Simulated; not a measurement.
The calculation used DFT PBE, scalar-relativistic, plane waves, PAW. All cells share a 420 eV cutoff and Γ-centred k meshes spaced at most about 0.3 Å⁻¹ (about 0.25 or finer for metals, 2π included). No spin polarisation.

These are static total energies at zero pressure.

Two relaxed structures of BiSb4:

A.

```
CELL_PARAMETERS angstrom
7.00914 0.00000 0.00000
0.00000 7.00914 0.00000
0.00000 0.00000 6.08914
ATOMIC_POSITIONS crystal
Sb 0.41254 0.79761 0.50000
Sb 0.20239 0.58746 0.00000
Sb 0.79761 0.41254 0.00000
Sb 0.41254 0.20239 0.00000
Sb 0.79761 0.58746 0.50000
Sb 0.58746 0.20239 0.50000
Sb 0.20239 0.41254 0.50000
Sb 0.58746 0.79761 0.00000
Bi 0.00000 0.00000 0.25000
Bi 0.00000 0.00000 0.75000
```

B.

```
CELL_PARAMETERS angstrom
4.42281 0.00000 0.00000
0.00000 4.42281 0.00000
0.00000 0.00000 8.26002
ATOMIC_POSITIONS crystal
Sb 0.00000 0.50000 0.69309
Sb 0.50000 0.00000 0.69309
Sb 0.00000 0.50000 0.30691
Sb 0.50000 0.00000 0.30691
Bi 0.00000 0.00000 0.00000
```

Problem. Which form is favoured at zero pressure, and by what margin per atom?

Solution. B is lower, by 28 meV/atom. A has space group P4/mcc (No. 124), 29.9 Å³/atom and no gap on its mesh; B has space group P4/mmm (No. 123), 32.3 Å³/atom and no gap. Counting Sb atoms around Bi (those within 1.25 times the shortest such distance or 1.15 times the sum of covalent radii, 1.27 where that leaves under three; the shortest distance is added where it exceeds 1.18 times the sum of covalent radii), A has Bi 8 from 3.6 Å and B has Bi 8. The lower one is the more open, so pressure narrows the difference. Even the lower one lies +0.16 eV/atom against the reference forms of the elements (uncorrected), so neither is stable at this level. Both come from invented guesses. The lowest form computed isn't among them: it has space group R-3m (No. 166), 31.1 Å³/atom and lies 112 meV/atom below the best shown.

The k mesh leaves some 4 meV/atom of noise in the energy of each metallic cell. These runs have no spin–orbit coupling, which can matter for Bi and Sb. Cells relaxed within their symmetry can be saddle points. Some types were kept out of the candidates beforehand, so the set may lack a known form.
